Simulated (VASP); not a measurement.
## From VASP inputs to the unnamed code: SrTe (strained zincblende)

INCAR

```
NSW = 0
SIGMA = 0.02
LCHARG = .FALSE.
LASPH = .TRUE.
NBANDS = 15
LREAL = .FALSE.
EDIFF = 1E-7
ISIF = 2
LWAVE = .FALSE.
GGA = PE
NELM = 120
ISMEAR = -1
IBRION = -1
ENCUT = 520
PREC = Accurate
```

KPOINTS

```
KPOINTS created by Atomic Simulation Environment
0
Gamma
6 6 6
0 0 0
```

KPOINTS_OPT

```
special points
7
Reciprocal
0.0000000000 0.0000000000 0.0000000000 1
-0.5000000000 -0.5000000000 0.0000000000 1
-0.3750000000 -0.3750000000 0.2500000000 1
-0.3750000000 0.0000000000 0.3750000000 1
0.0000000000 0.0000000000 0.5000000000 1
-0.5000000000 -0.2500000000 0.2500000000 1
0.0000000000 0.5000000000 0.5000000000 1
```

POSCAR

```
Sr Te
 1.0000000000000000
     0.0000000000000000    3.7248318017000002    3.6108519485000001
     3.7248318017000002    0.0000000000000000    3.6108519485000001
     3.7248318017000002    3.7248318017000002    0.0000000000000000
 Sr  Te
   1   1
Cartesian
  0.0000000000000000  0.0000000000000000  0.0000000000000000
  1.8624159008500001  1.8624159008500001  1.8054259742500001
```

VASP ran with the recommended PBE PAW datasets (16 valence electrons in the cell).

Problem. Translate these files to an unnamed-code input.

Solution. 

```yaml
crystal:
  lattice:
    - [0.0, 3.7248318017, 3.6108519485]
    - [3.7248318017, 0.0, 3.6108519485]
    - [3.7248318017, 3.7248318017, 0.0]
  atoms:
    - { symbol: Sr, position: [0.0, 0.0, 0.0] }
    - { symbol: Te, position: [0.25, 0.25, 0.25] }
kpoints:
  mp_grid: { grid: [6, 6, 6] }
  band_path:
    path:
      - [0.0, 0.0, 0.0]
      - [-0.5, -0.5, 0.0]
      - [-0.375, -0.375, 0.25]
      - [-0.375, 0.0, 0.375]
      - [0.0, 0.0, 0.5]
      - [-0.5, -0.25, 0.25]
      - [0.0, 0.5, 0.5]
    npoints: 1
hamiltonian:
  xc: pbe
scf:
  occupations: { method: fermi_dirac, width: 0.02 }
  n_extra_bands: 4
output:
  forces: true
  stress: true
  eigenvalues: true
```

Other inputs would serve too.

```tsv
	VASP	unnamed code
gap between bands v and c	2.80 eV	2.80 eV
least direct gap	2.98 eV	2.98 eV
pressure	1.0 GPa	0.9 GPa
```

Datasets and cutoffs are each program's own. VASP's cell holds 16 valence electrons and the unnamed code's 26. The unnamed code's stress includes a Pulay correction; VASP's doesn't.

Cost: the PBE single point behind this (2 atoms in its input) took 73 s (wall time) on one MPI rank of Intel Xeon Platinum 8488C. Launch command: `mpirun -np 1 vasp_std`. The host was shared with other jobs, which can slow a run.
